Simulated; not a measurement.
All numbers below come from an electronic-structure code, DFT PBE, scalar-relativistic, plane waves, PAW. All cells share a 420 eV cutoff and Γ-centred k meshes spaced at most about 0.3 Å⁻¹ (2π included). No spin polarisation in the final relaxations.

These are static total energies at zero pressure. All come from trial cells, and lower structures may exist.

Question: These unrelaxed guesses for Al3InSb4 are each relaxed within their symmetry. Order them by the energy at which they end, lowest first.
A.

```
Al In Sb
1.0
     4.07454    0.00000    0.00000
    -2.03727    3.52865    0.00000
     0.00000    0.00000   13.40616
Al In Sb
3 1 4
Cartesian
  2.0373 1.1762 10.0572
  0.0000 2.3524 0.0025
  0.0000 2.3524 6.7056
  2.0373 1.1762 3.3541
  2.0373 1.1762 5.8633
  2.0373 1.1762 12.5664
  0.0000 2.3524 2.5118
  0.0000 2.3524 9.2149
```

B.

```
Al In Sb
1.0
     4.08459    0.00000    0.00000
     0.00000    8.16919    0.00000
     0.00000    0.00000    5.77649
Al In Sb
3 1 4
Direct
  0.00000 0.00000 0.00000
  0.50000 0.25000 0.50000
  0.50000 0.75000 0.50000
  0.00000 0.50000 0.00000
  0.50000 0.00000 0.25000
  0.00000 0.25000 0.75000
  0.50000 0.50000 0.25000
  0.00000 0.75000 0.75000
```

Answer: B (ends in Pmm2, 0 meV/atom), A (ends in P3m1, 14 meV/atom).

These runs have no spin–orbit coupling, which can matter for Sb. Cells relaxed within their symmetry can be saddle points. Some types were kept out of the candidates beforehand, so the set may lack a known form.

Run times: of two of the runs behind this (PBE cell relaxation; inputs of 8 atoms), the shorter took 4.3 min of wall time and the longer 5.5 min, on one thread of Arm Neoverse V2. Launch command: `dft run input.yaml --threads 1 --pin off --max-ram 2560MiB --backend cpu --events-out ev --progress --plain --runs-dir out`. The hosts were shared with other jobs. The program was a development build.
